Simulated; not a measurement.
## Li started on a Zr site in cubic perovskite BaZrO3, 40 atoms, charge −1

All numbers below come from an electronic-structure code, DFT, PBEsol, PAW, plane waves.

Command:

```sh
dft run in.yaml --threads 7 --pin off --max-ram 13300MiB --runs-dir r --events-out ev --progress --plain
```

The input less its lattice and atoms (starting moments on atoms near the defect: 2 μB in all):

```yaml
crystal:
  symmetry: { detect: false }
kpoints:
  mp_grid: { grid: [1, 1, 1], shift: [0.25, 0.25, 0.25] }
hamiltonian:
  xc: pbesol
total_charge: -1
magnetization:
  spin_polarized: true
scf:
  occupations: { method: fermi_dirac, width: 0.01 }
relax:
  f_tol: 0.03
  max_steps: 80
  escape_saddle: false
  adjacent_minimum: "off"
output:
  forces: true
  eigenvalues: true
  populations: true
  charged_corrections: { epsilon: 40 }
```

Start:

```
Ba Li Zr O
1.0
     8.36196    0.00000    0.00000
     0.00000    8.36196    0.00000
     0.00000    0.00000    8.36196
Ba Li Zr O
8 1 7 24
Direct
  0.99894 0.00570 0.00318
  0.99917 0.99725 0.49779
  0.99816 0.49999 0.00375
  0.00098 0.49847 0.50375
  0.50103 0.00232 0.99923
  0.50344 0.99568 0.49430
  0.50383 0.50013 0.00220
  0.49842 0.50184 0.49983
  0.25144 0.25097 0.24506
  0.25111 0.25113 0.75267
  0.24885 0.75055 0.25465
  0.25126 0.74808 0.75168
  0.75179 0.25312 0.24926
  0.74773 0.25183 0.75146
  0.74943 0.74679 0.25365
  0.75080 0.75046 0.74904
  0.24975 0.24815 0.99719
  0.24761 0.24657 0.50413
  0.24955 0.74780 0.99912
  0.24702 0.75051 0.50054
  0.74811 0.25160 0.99920
  0.75039 0.24693 0.50265
  0.75481 0.74816 0.99516
  0.75030 0.75074 0.50122
  0.99506 0.24875 0.25212
  0.00256 0.25210 0.75217
  0.00194 0.74670 0.25228
  0.99996 0.75352 0.75522
  0.50212 0.24626 0.25024
  0.50150 0.24758 0.74855
  0.49991 0.75089 0.24807
  0.49953 0.74991 0.75036
  0.24899 0.00131 0.24953
  0.24951 0.99651 0.75060
  0.24975 0.50055 0.25051
  0.25070 0.49732 0.74944
  0.75067 0.00416 0.25061
  0.75002 0.00420 0.74723
  0.74531 0.49702 0.24830
  0.74588 0.50295 0.74796
```

Steps:

```json
{"step": "start", "energy less the first (eV)": "0.000", "largest force component (eV/Å)": "1.306"}
{"step": "1", "energy less the first (eV)": "-0.529", "largest force component (eV/Å)": "0.496"}
{"step": "2", "energy less the first (eV)": "-0.583", "largest force component (eV/Å)": "0.268"}
{"step": "3", "energy less the first (eV)": "-0.665", "largest force component (eV/Å)": "0.123"}
{"step": "4", "energy less the first (eV)": "-0.678", "largest force component (eV/Å)": "0.094"}
{"step": "5", "energy less the first (eV)": "-0.708", "largest force component (eV/Å)": "0.112"}
{"step": "6", "energy less the first (eV)": "-0.729", "largest force component (eV/Å)": "0.114"}
{"step": "7", "energy less the first (eV)": "-0.754", "largest force component (eV/Å)": "0.069"}
{"step": "8", "energy less the first (eV)": "-0.758", "largest force component (eV/Å)": "0.029"}
```

A structure on the way, about -0.58 eV from the start:

```xyz
40
Lattice="8.3620 0.0000 0.0000 0.0000 8.3620 0.0000 0.0000 0.0000 8.3620" Properties=species:S:1:pos:R:3 pbc="T T T"
Ba    0.0697    0.0569    0.0515
Ba    0.0691    0.0874    4.1079
Ba    0.0858    4.0957    0.0610
Ba    0.1029    4.0901    4.1132
Ba    4.0835    0.0759    0.0804
Ba    4.1035    0.1067    4.1248
Ba    4.0986    4.1150    0.0891
Ba    4.1159    4.1073    4.1328
Li    2.0911    2.0863    2.0867
Zr    2.0930    2.0910    6.2748
Zr    2.0884    6.2730    2.0973
Zr    2.0880    6.2703    6.2774
Zr    6.2713    2.0928    2.0959
Zr    6.2684    2.0876    6.2735
Zr    6.2726    6.2672    2.0952
Zr    6.2682    6.2695    6.2746
O     2.0170    2.0383    8.3082
O     2.1679    2.1385    4.2406
O     2.0819    6.2425    0.0016
O     2.0815    6.2939    4.1877
O     6.2313    2.0981    8.3602
O     6.3210    2.0824    4.1880
O     6.2863    6.2575    0.0072
O     6.2654    6.2691    4.1781
O     8.3021    2.0129    2.0075
O     8.3562    2.0995    6.2607
O     8.3565    6.2260    2.1086
O     0.0018    6.2678    6.2732
O     4.2425    2.1675    2.1832
O     4.1831    2.0749    6.3073
O     4.1853    6.3209    2.0793
O     4.1736    6.2693    6.2739
O     1.9979    8.3092    2.0292
O     2.0885    8.3551    6.2556
O     2.1881    4.2357    2.1529
O     2.0861    4.1862    6.2838
O     6.2490    8.3557    2.0934
O     6.2728    0.0004    6.2664
O     6.2945    4.1829    2.0894
O     6.2547    4.1740    6.2594
```

End:

```
Ba Li Zr O
1.0
     8.36196    0.00000    0.00000
     0.00000    8.36196    0.00000
     0.00000    0.00000    8.36196
Ba Li Zr O
8 1 7 24
Direct
  0.00696 0.00631 0.00735
  0.00574 0.00578 0.49441
  0.00723 0.49237 0.00826
  0.00776 0.49102 0.49266
  0.49218 0.00865 0.00795
  0.49277 0.00714 0.49271
  0.49404 0.49377 0.00644
  0.49297 0.49350 0.49352
  0.25013 0.24939 0.25045
  0.24993 0.24980 0.75036
  0.24999 0.74989 0.25034
  0.24992 0.74985 0.75037
  0.74991 0.24987 0.25040
  0.74993 0.24988 0.75039
  0.74995 0.74989 0.25037
  0.75002 0.74983 0.75038
  0.25616 0.24257 0.99421
  0.24392 0.25700 0.50656
  0.22504 0.75124 0.99985
  0.27474 0.74845 0.50076
  0.73645 0.26208 0.00001
  0.76336 0.23779 0.50071
  0.77507 0.73659 0.00088
  0.72471 0.76337 0.49971
  0.99337 0.24124 0.23666
  0.99946 0.26930 0.76023
  0.99945 0.75591 0.27489
  0.00053 0.73119 0.72418
  0.50637 0.25870 0.26408
  0.50041 0.23054 0.74058
  0.50037 0.74384 0.22562
  0.49932 0.76864 0.77616
  0.25332 0.99360 0.24975
  0.23128 0.99938 0.74439
  0.24648 0.50616 0.25082
  0.26848 0.50032 0.75636
  0.74153 0.99942 0.23759
  0.76993 0.00043 0.76250
  0.75820 0.50038 0.26304
  0.72994 0.49939 0.73803
```

The run converged.

Time: 95 s of wall time on 7 threads of a Neoverse-V2 processor, on a host shared with other runs; peak host memory 1.8 GiB.

Q: How much energy did the relaxation gain, and which atom moved most?

A: 0.76 eV in 8 steps, from a start with small random displacements (the gain also holds any tilting of the ideal host); atom 28 (O) moved 0.32 Å, the median atom 0.13 Å (drift of the whole cell removed).

The moment started at 2 μB and ended at 2.0 μB; no other spin state is shown. The one k point has no symmetry partners, which can distort the end along one axis.
